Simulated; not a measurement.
## Li started in the widest void in wurtzite ZnO, 97 atoms, charge +1

Theory: DFT, PBEsol, PAW, plane waves.

Command:

```sh
dft run in.yaml --threads 8 --pin off --max-ram 118750MiB --runs-dir r --events-out ev --progress --plain --backend cuda --devices 0,
```

The input less its lattice and atoms:

```yaml
crystal:
  symmetry: { detect: false }
kpoints:
  mp_grid: { grid: [1, 1, 1], shift: [0.25, 0.25, 0.25] }
hamiltonian:
  xc: pbesol
total_charge: 1
scf:
  occupations: { method: fermi_dirac, width: 0.01 }
relax:
  f_tol: 0.03
  max_steps: 80
  escape_saddle: false
  adjacent_minimum: "off"
output:
  forces: true
  eigenvalues: true
  populations: true
  charged_corrections: { epsilon: 8.3 }
```

Start:

```
Zn O Li
1.0
     9.68977    0.00000    0.00000
     0.00000   11.18878    0.00000
     0.00000    0.00000   10.42904
Zn O Li
48 48 1
Direct
  0.16716 0.08562 0.25021
  0.16225 0.08176 0.74804
  0.99950 0.33270 0.24916
  0.00129 0.33564 0.74753
  0.50126 0.08418 0.24798
  0.50180 0.08435 0.74832
  0.33315 0.33131 0.24828
  0.33517 0.33194 0.74889
  0.17061 0.58433 0.24966
  0.16567 0.58183 0.74811
  0.00017 0.83391 0.24596
  0.99900 0.83469 0.75009
  0.83373 0.08140 0.25091
  0.83190 0.08194 0.74687
  0.66674 0.32919 0.25024
  0.66951 0.33624 0.74777
  0.50060 0.58320 0.25090
  0.49922 0.58018 0.74902
  0.33419 0.83322 0.24653
  0.33833 0.83450 0.74945
  0.83506 0.58111 0.24881
  0.83274 0.58113 0.75143
  0.67034 0.83120 0.24966
  0.66662 0.83076 0.74807
  0.00082 0.16286 0.50224
  0.00041 0.16466 0.00121
  0.33109 0.16900 0.49867
  0.33142 0.16986 0.00053
  0.16923 0.41802 0.49656
  0.16485 0.41735 0.00089
  0.99993 0.66764 0.49829
  0.99930 0.66522 0.99613
  0.66675 0.16667 0.49902
  0.66363 0.16536 0.99950
  0.50183 0.41469 0.50143
  0.50206 0.41665 0.00211
  0.33515 0.66877 0.50365
  0.33698 0.66385 0.99902
  0.16818 0.92121 0.49860
  0.16746 0.91427 0.00103
  0.83235 0.41556 0.49738
  0.82916 0.41545 0.99525
  0.66498 0.66581 0.49819
  0.66614 0.66826 0.99754
  0.49891 0.91489 0.50057
  0.50206 0.91768 0.99932
  0.83243 0.91849 0.49938
  0.83215 0.91551 0.99680
  0.00333 0.16728 0.18669
  0.99995 0.17042 0.69080
  0.33193 0.16667 0.18868
  0.33262 0.16387 0.68722
  0.16663 0.41456 0.19124
  0.16397 0.41446 0.69012
  0.00092 0.66495 0.18901
  0.00384 0.66912 0.68881
  0.66521 0.16507 0.18888
  0.66585 0.16456 0.69055
  0.50260 0.41687 0.19119
  0.49922 0.41665 0.68854
  0.33314 0.66734 0.18853
  0.33068 0.66541 0.69114
  0.16356 0.91459 0.18925
  0.16395 0.91704 0.68879
  0.83259 0.41588 0.19051
  0.83214 0.41174 0.68869
  0.66655 0.66620 0.18765
  0.66628 0.66607 0.69083
  0.49948 0.91712 0.19059
  0.50088 0.91822 0.68869
  0.83696 0.91886 0.18839
  0.83407 0.91638 0.68598
  0.16708 0.08266 0.43702
  0.16801 0.07847 0.93716
  0.99924 0.32964 0.44231
  0.00456 0.33456 0.93836
  0.49910 0.08132 0.43997
  0.50004 0.08340 0.94175
  0.33731 0.33245 0.43542
  0.33439 0.33325 0.93768
  0.16448 0.58340 0.43742
  0.16679 0.58515 0.93623
  0.99876 0.83452 0.43854
  0.00396 0.83254 0.93785
  0.83211 0.08700 0.43565
  0.83291 0.08396 0.94232
  0.66768 0.33193 0.43859
  0.66670 0.33461 0.93647
  0.50199 0.58367 0.43684
  0.50100 0.58349 0.94303
  0.33268 0.83219 0.43657
  0.33230 0.83266 0.93763
  0.83464 0.58215 0.43613
  0.82873 0.58007 0.93869
  0.67035 0.83092 0.43651
  0.66956 0.83283 0.93836
  0.66685 0.49955 0.59523
```

Steps:

```json
{"step": "start", "energy less the first (eV)": "0.000", "largest force component (eV/Å)": "2.138"}
{"step": "1", "energy less the first (eV)": "-1.231", "largest force component (eV/Å)": "1.345"}
{"step": "2", "energy less the first (eV)": "-2.009", "largest force component (eV/Å)": "0.307"}
{"step": "3", "energy less the first (eV)": "-2.060", "largest force component (eV/Å)": "0.134"}
{"step": "4", "energy less the first (eV)": "-2.070", "largest force component (eV/Å)": "0.049"}
{"step": "5", "energy less the first (eV)": "-2.071", "largest force component (eV/Å)": "0.026"}
```

End:

```xyz
97
Lattice="9.6898 0.0000 0.0000 0.0000 11.1888 0.0000 0.0000 0.0000 10.4290" Properties=species:S:1:pos:R:3 pbc="T T T"
Zn    1.6181    0.9170    2.5750
Zn    1.6179    0.9574    7.7988
Zn    0.0299    3.7062    2.5504
Zn    9.6599    3.7457    7.7917
Zn    4.8389    0.9297    2.5868
Zn    4.8408    0.8998    7.8071
Zn    3.2071    3.7063    2.5511
Zn    3.2663    3.7451    7.7912
Zn    1.6181    6.5152    2.6042
Zn    1.6182    6.5241    7.8250
Zn    0.0022    9.3258    2.5953
Zn    0.0196    9.3411    7.8156
Zn    8.0871    0.9298    2.5871
Zn    8.0848    0.9004    7.8072
Zn    6.4629    3.7206    2.6179
Zn    6.4631    3.6131    7.9004
Zn    4.8476    6.5226    2.6242
Zn    4.7590    6.5764    7.9075
Zn    3.2343    9.3258    2.5951
Zn    3.2166    9.3410    7.8154
Zn    8.0780    6.5226    2.6254
Zn    8.1674    6.5763    7.9082
Zn    6.4631    9.3580    2.5591
Zn    6.4632    9.2732    7.7965
Zn    0.0228    1.8234    5.2017
Zn    9.6895    1.8610   10.3907
Zn    3.2104    1.8240    5.2014
Zn    3.2337    1.8610   10.3908
Zn    1.6168    4.6690    5.2179
Zn    1.6171    4.6547   10.3833
Zn    9.6834    7.4508    5.2047
Zn    0.0185    7.4687    0.0281
Zn    6.4612    1.8693    5.1989
Zn    6.4614    1.8352    0.0154
Zn    4.7323    4.5868    5.1082
Zn    4.8412    4.6532    0.0294
Zn    3.2384    7.4508    5.2044
Zn    3.2142    7.4689    0.0276
Zn    1.6165   10.2246    5.1955
Zn    1.6166   10.2623   10.4125
Zn    8.1920    4.5850    5.1067
Zn    8.0819    4.6530    0.0301
Zn    6.4602    7.6001    5.1083
Zn    6.4612    7.4612    0.0367
Zn    4.8232   10.2864    5.2042
Zn    4.8468   10.2474   10.3999
Zn    8.0991   10.2862    5.2043
Zn    8.0761   10.2475   10.4001
O     0.0078    1.8507    1.9368
O     9.6771    1.8785    7.1725
O     3.2287    1.8509    1.9369
O     3.2489    1.8779    7.1723
O     1.6188    4.6675    1.9306
O     1.6184    4.6582    7.1871
O     9.6879    7.4498    1.9966
O     0.0233    7.4722    7.1797
O     6.4632    1.8652    1.9845
O     6.4628    1.8255    7.1729
O     4.8455    4.6557    2.0039
O     4.9207    4.7006    7.1452
O     3.2382    7.4500    1.9961
O     3.2128    7.4723    7.1794
O     1.6183   10.2409    1.9566
O     1.6181   10.2783    7.1695
O     8.0813    4.6557    2.0046
O     8.0060    4.7000    7.1443
O     6.4633    7.4629    2.0108
O     6.4630    7.3673    7.1449
O     4.8395   10.2595    1.9458
O     4.8559   10.2243    7.1752
O     8.0872   10.2597    1.9461
O     8.0705   10.2249    7.1755
O     1.6165    0.8934    4.5513
O     1.6166    0.9333    9.7689
O     0.0665    3.6787    4.5330
O     9.6751    3.7359    9.7647
O     4.8457    0.9511    4.5626
O     4.8521    0.9253    9.7773
O     3.1678    3.6795    4.5337
O     3.2482    3.7357    9.7641
O     1.6158    6.5210    4.5812
O     1.6163    6.5312    9.7939
O     9.6801    9.3087    4.5711
O     0.0052    9.3156    9.7860
O     8.0768    0.9512    4.5629
O     8.0707    0.9254    9.7775
O     6.4615    3.7664    4.6176
O     6.4617    3.7200    9.8349
O     4.8821    6.5019    4.6242
O     4.8424    6.5254    9.8415
O     3.2423    9.3087    4.5708
O     3.2278    9.3157    9.7858
O     8.0391    6.5014    4.6255
O     8.0802    6.5251    9.8416
O     6.4612    9.4115    4.5405
O     6.4616    9.2985    9.7710
Li    6.4646    5.5929    6.4332
```

The run converged.

Time: 11 s of wall time on one NVIDIA GB300 with 8 processor threads, on a host shared with other runs; peak host memory 2.2 GiB.

Question: How much energy did the relaxation gain, and which atom moved most?

Answer: 2.07 eV in 5 steps, from a start with small random displacements (neighbours that lie too close to an added atom are first pushed off); atom 97 (Li) moved 0.23 Å, the median atom 0.04 Å (drift of the whole cell removed).

The one k point has no symmetry partners, which can distort the end along one axis.
